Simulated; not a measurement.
The elements of this relaxed trial crystal are hidden behind letters.

```
lattice vectors (Å)
   3.1692   -3.2696    0.0000
   3.1692    3.2696    0.0000
  -3.1636    0.0000    4.4166
fractional positions
X 0.0669 0.0669 0.0303
Z 0.5624 0.5624 0.0463
Z 0.8119 0.3233 0.5479
Z 0.3233 0.8119 0.5479
Q 0.4620 0.9334 0.3079
Q 0.9334 0.4620 0.3079
Q 0.6659 0.6659 0.7839
```

Level of theory: DFT PBE, scalar-relativistic, plane waves, PAW. Plane waves to 420 eV, an 8×8×8 mesh through Γ for the 7-atom cell and 0.10 eV Gaussian smearing; no spin polarisation.

```
Space group                              : Cm (No. 8)
Conventional cell                        : a = 6.338 Å, b = 6.539 Å, c = 5.433 Å, β = 125.6°
Volume per atom                          : 13.08 Å³
Density                                  : 3.05 g/cm³
Formation energy                         : −0.92 eV/atom
Gap on the 8×8×8 mesh of the 7-atom cell : 0 eV (a metal)
```

Energies are uncorrected and count from the elements' standard states at the same level.

Q: X is a d-block element of period 4, Z is a p-block element of period 3 and Q is a p-block element of period 2. Which elements are they?

A: X = Sc, Z = Al, Q = N, so the formula is ScAl3N3. Density times volume gives a mean mass of 3.05 × 13.08/1.6605 = 24.0 u per atom, and this set has 24.0 u. Sc has 3 N at 2.07–2.12 Å and 12 Al at 3.09–3.27 Å; Al on a site of symmetry m has 3 N at 1.88–1.93 Å, 4 Sc at 3.09–3.27 Å and 8 Al at 3.14–3.21 Å; N on a site of symmetry 1 is surrounded by 3 Al at 1.91–1.93 Å and 1 Sc at 2.12 Å; 2 more sites not described. Other sets within the hints have nearly the same mass, so mass alone doesn't settle it; this one was computed.

Symmetry constrained the relaxation, so the result can be a saddle point.

Wall-clock times with 7 atoms in the input, where recorded: PBE single point (2 runs), 28 s each; PBE cell relaxation (2 runs), 53 s to 3.9 min each. They ran on one thread of Arm Neoverse V1. Launch command: `dft run input.yaml --threads 1 --pin off --max-ram 2560MiB --backend cpu --events-out ev --progress --plain --runs-dir out`. Each time covers all that its run computed. The hosts were shared, so the times are rough. The program was a development build.
